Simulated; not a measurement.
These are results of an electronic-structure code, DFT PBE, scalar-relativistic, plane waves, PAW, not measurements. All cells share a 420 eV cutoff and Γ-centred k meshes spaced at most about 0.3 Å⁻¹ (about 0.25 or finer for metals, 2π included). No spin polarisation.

These are static total energies at zero pressure.

Two forms of Si2P were relaxed alike.

A.

```yaml
crystal:
  lattice:
    - [-3.29414, 3.29414, 2.25193]
    - [3.29414, -3.29414, 2.25193]
    - [3.29414, 3.29414, -2.25193]
  atoms:
    - { symbol: Si, position: [0.37500, 0.62500, 0.75000] }
    - { symbol: Si, position: [0.37500, 0.12500, 0.75000] }
    - { symbol: Si, position: [0.37500, 0.62500, 0.25000] }
    - { symbol: Si, position: [0.87500, 0.62500, 0.25000] }
    - { symbol: P, position: [0.00000, 0.00000, 0.00000] }
    - { symbol: P, position: [0.75000, 0.25000, 0.50000] }
```

B.

```yaml
crystal:
  lattice:
    - [1.82679, 1.05470, 11.88700]
    - [-1.82679, 1.05470, 11.88700]
    - [0.00000, -2.10940, 11.88700]
  atoms:
    - { symbol: Si, position: [0.58830, 0.58830, 0.58830] }
    - { symbol: Si, position: [0.41170, 0.41170, 0.41170] }
    - { symbol: Si, position: [0.34576, 0.34576, 0.34576] }
    - { symbol: Si, position: [0.65424, 0.65424, 0.65424] }
    - { symbol: P, position: [0.89445, 0.89445, 0.89445] }
    - { symbol: P, position: [0.10555, 0.10555, 0.10555] }
```

Question: Which form is favoured at zero pressure, and by what margin per atom?

Answer: B is lower, by 0.32 eV/atom. A has space group I4_1/amd (No. 141), 16.3 Å³/atom and no gap on its mesh; B has space group R-3m (No. 166), 22.9 Å³/atom and a gap of 0.79 eV. Counting P atoms around Si (those within 1.25 times the shortest such distance or 1.15 times the sum of covalent radii; a plus sign parts nearer from farther groups; the shortest distance is added where it is long for a bond; a slash parts the counts of unlike sites), A has Si 2 and B has Si 3/3+3 from 3.9 Å. B holds Si–Si nets (shortest 2.29 Å); in A the shortest Si–Si distance is 2.59 Å, near bonding range too. In A, Si is surrounded by 2 P at 2.36 Å and 4 Si at 2.59 Å; around P lie 4 Si at 2.36 Å. In B, Si on its first site has 3 P at 2.32 Å and 1 Si at 2.35 Å; Si on its second site has 4 Si at 2.29–2.35 Å; P is surrounded by 3 Si at 2.32 Å. Both come from invented guesses.

Weakly bound directions are ill-defined at this level, which has no dispersion term (R-3m), and this can change margins and order among such cells. Kohn–Sham gaps at this level usually fall short of measured ones. Cells relaxed within their symmetry can be saddle points.
